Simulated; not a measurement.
Computed with DFT PBE, scalar-relativistic, plane waves, PAW. Cutoff 420 eV, Γ-centred meshes of about 0.25 Å⁻¹ or finer for metals and 0.3 Å⁻¹ for insulators (2π included), Gaussian smearing. No spin polarisation.

These are static total energies at zero pressure.

Two relaxed structures of CdSb₂O₄:

A.

```
Cd Sb O
1.0
     5.77187    0.00000    0.00000
    -2.88593    4.99859    0.00000
     0.00000    0.00000    4.12554
Cd Sb O
1 2 4
Direct
  0.00000 0.00000 0.60429
  0.33333 0.66667 0.00383
  0.66667 0.33333 0.00383
  0.50000 0.00000 0.72806
  0.00000 0.50000 0.72806
  0.50000 0.50000 0.72806
  0.00000 0.00000 0.10819
```

B.

```
Cd Sb O
1.0
     5.59747   -1.70729    0.00000
     5.59747    1.70729    0.00000
    -2.69529    0.00000    6.27042
Cd Sb O
1 2 4
Direct
  0.00000 0.00000 0.50000
  0.78331 0.78331 0.76421
  0.21669 0.21669 0.23579
  0.81212 0.81212 0.18188
  0.36243 0.36243 0.52775
  0.18788 0.18788 0.81812
  0.63757 0.63757 0.47225
```

Question: Which would you expect to be lower, and how large is the difference?

Answer: B is lower, by 108 meV/atom. A has space group P6mm (No. 183), 17.0 Å³/atom and a gap of 2.22 eV on its mesh; B has space group C2/m (No. 12), 17.1 Å³/atom and a gap of 2.10 eV. Counting O atoms around Cd and Sb (those within 1.25 times the shortest such distance or 1.15 times the sum of covalent radii), A has Cd 2, Sb 3 and B has Cd 6, Sb 3. Both come from trial cells of a structure search.

No dispersion correction is applied, so the spacing and binding between layers, chains or molecules are poorly described (P6mm, C2/m), and this can change margins and order among such cells. These runs have no spin–orbit coupling, which can matter for Sb. Kohn–Sham gaps at this level usually fall short of measured ones. The missing spin–orbit coupling can work the other way here. With atoms moved at random, B came back. A had no clear such test and can be a saddle point.

Cost: of two of the runs behind this (PBE cell relaxation; inputs of 7 atoms), the shorter needed 1.9 min of wall time and the longer 3.6 min, on one thread of Intel Xeon 6975P-C (Granite Rapids). Launch command: `dft run input.yaml --threads 1 --pin off --max-ram 2560MiB --backend cpu --events-out ev --progress --plain --runs-dir out`. The hosts were shared with other jobs. The program was a development build.
